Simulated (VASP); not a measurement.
The system is Ga2PN.

```xyz
4
Lattice="0.0000 -2.4897 -2.4897 -2.4897 0.0000 -2.4897 2.4897 2.4897 -4.9793" Properties=species:S:1:pos:R:3 pbc="T T T"
Ga    0.0000    0.0000   -4.9793
Ga    0.0000    0.0000    0.0000
N    -1.2448   -1.2448   -6.2241
P     1.2448    1.2448   -6.2241
```

The cell comes from a database or a generator and needn't be the stable form of this composition.

```yaml
Program: VASP 6.6.1
Task: relaxation of cell and atoms
Functional: PBEsol
Potentials_or_basis: VASP PAW PBE potentials, release 64 (Ga_d, N, P)
Cutoff: 600 eV
k_mesh: 3 × 3 × 3
Occupations: gaussian, width 0.02 eV
Spin: no spin polarisation
```

At the start: pressure 6.0 GPa; volume 15.43 Å³/atom.

**Question.** How do energy, volume and symmetry change on relaxing?

**Answer.** Over 10 steps the energy falls by 209.7 meV/atom and the volume is 15.74 Å³/atom (+2.0 %); space group R3m (No. 160, to 0.05 Å).

The path:
```tsv
step	energy change (eV)	largest force (eV/Å)	pressure (GPa)	volume (Å³)
1	0.0000	3.8218	6.04	61.73
2	-0.7361	0.7212	-5.72	67.06
3	-0.7372	0.8641	-5.36	66.84
4	-0.8001	0.8303	1.96	62.38
5	-0.8202	0.3366	-0.66	63.75
6	-0.8356	0.2385	0.37	62.86
7	-0.8356	0.2381	0.37	62.85
8	-0.8385	0.0551	-0.10	62.99
9	-0.8385	0.0545	-0.05	63.00
10	-0.8387	0.0130	0.06	62.96
```

Final structure:
```cif
data_structure
_symmetry_space_group_name_H-M 'P 1'
_symmetry_Int_Tables_number 1
_cell_length_a 3.5474
_cell_length_b 3.5474
_cell_length_c 6.1294
_cell_angle_alpha 73.179
_cell_angle_beta 73.179
_cell_angle_gamma 60.000
_cell_volume 62.96
loop_
_atom_site_label
_atom_site_type_symbol
_atom_site_fract_x
_atom_site_fract_y
_atom_site_fract_z
_atom_site_occupancy
Ga1 Ga 0.51129 0.51129 0.46612 1
Ga2 Ga 0.98725 0.98725 0.03824 1
N1 N 0.87534 0.87534 0.37399 1
P1 P 0.37612 0.37612 0.87165 1
```

Caveat: the k mesh is coarse (spacing up to 0.70 Å⁻¹), so the values aren't converged; the PAW data sets were made with another functional, which shifts forces and pressure a little.

Time and hardware: the PBEsol cell relaxation behind this (4 atoms in its input) took 63 s of wall time on one MPI rank of Intel Xeon Platinum 8488C (Sapphire Rapids). The command was `mpirun -np 1 vasp_std > vasp.out`. The host was shared with other jobs, which can slow a run.
